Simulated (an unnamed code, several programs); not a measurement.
SrZn2Se3, ordered on the rocksalt lattice (I4/mmm) with 6 atoms a cell, relaxed with r2SCAN in the unnamed code (plane waves, PAW): the symmetry is I4/mmm (No. 139, tetragonal); a = 4.172 Å, c = 16.152 Å in the conventional setting, 23.43 Å³ an atom. Sr has 6 Se at 2.92–2.95 Å; Se has 1 Zn at 2.43 Å and 1 Sr at 2.92 Å; Zn has 2 Se at 2.43–2.73 Å; Se has 2 Zn at 2.73 Å and 4 Sr at 2.95 Å. The cell was then scaled with its shape and fractional coordinates held, which makes it stiffer than a relaxed compression. Computed, not measured; no magnetism was allowed, and whether the structure is a known phase isn't checked.

```tsv
V (Å³/atom)	E (meV/atom)
22.021	17.50
23.427	0.00
24.130	3.73
24.832	14.14
```

Q: Pass a cubic E = c₀ + c₁u + c₂u² + c₃u³, with u = V − 23.602 Å³, through these points.

A: c₀ = 0.24, c₁ = +2.714, c₂ = 7.701, c₃ = -0.5832 (meV and Å³).

Q: Where is the minimum, and what bulk modulus follows?

A: dE/du = 0 at u = -0.173, so V₀ = 23.43 Å³. B = V₀ d²E/dV² = 23.43 × (2c₂ + 6c₃u) = 23.43 × 16.007 = 375 meV/Å³, and 1 meV/Å³ is 0.16022 GPa: 60 GPa. A third-order Birch-Murnaghan fit to all five points gives 23.43 Å³ and 60 GPa.

Q: Predict the energy and the pressure at the withheld volume, 22.724 Å³.

A: With u = -0.878: E ≈ 4.19 meV and P = −dE/dV ≈ +1.95 GPa. The run gives 4.12 meV and, from its stress, +1.94 GPa.

Time and hardware: 5 of the runs behind this (r2SCAN single point; inputs of 6 atoms) needed 20 to 26 s of wall time each (median 21 s), on 2 threads of Arm Neoverse V2. Launch command: `dft run input.yaml --threads 2 --pin off --max-ram 3686MiB --backend cpu --events-out ev --progress --plain --runs-dir out`. The hosts were shared, so the times are rough. The unnamed code was a development build.
